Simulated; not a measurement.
Formation energy of SbPd

```xyz
4
Lattice="4.1422 0.0000 0.0000 -2.0711 3.5873 0.0000 0.0000 0.0000 5.6931" Properties=species:S:1:pos:R:3 pbc="T T T"
Sb    0.0000    2.3915    1.4233
Sb    2.0711    1.1958    4.2698
Pd    0.0000    0.0000    0.0000
Pd    0.0000    0.0000    2.8466
```

The cell comes from a relaxation on PAW files under the same functional, begun from a database entry that needn't be the ground state.

All numbers are PBE results (scalar-relativistic) from the program, with a Γ-centred 10×10×7 k mesh, Fermi–Dirac smearing of 0.05 eV, no spin polarisation. Methods: LAPW: all electrons, basis error target 0.5 meV/atom; PAW: frozen-core files, cutoff 420 eV.

The elements are taken as Pd fcc, Sb A7, each relaxed on PAW files under the same functional and computed by the same method as the compound; zero-point and thermal terms are left out.

Spin–orbit coupling is left out, which matters for the heavy atoms.

Problem. What is the formation energy by LAPW, and how far do the other methods lie from it?

Solution. -0.426 eV/atom; PAW -0.5 meV/atom. The compound is bound against these elements; other compounds of the system weren't compared.

Problem. Give the LAPW value for one formula unit in kJ/mol.

Solution. -0.426 eV/atom × 2 atoms × 96.485 kJ/(mol·eV) = -82.2 kJ/mol, at zero temperature and without zero-point motion.

Run times: of two timed runs behind this (inputs of 4 atoms), the shorter needed 8.6 s of wall time and the longer 1.8 min, on one thread of Intel Xeon Platinum 8488C (Sapphire Rapids). Launch command: `dft run input.yaml --threads 1 --pin off --max-ram 3072MiB --backend cpu --events-out ev --progress --plain --runs-dir out`. The hosts were shared with other jobs. The program was a development build.
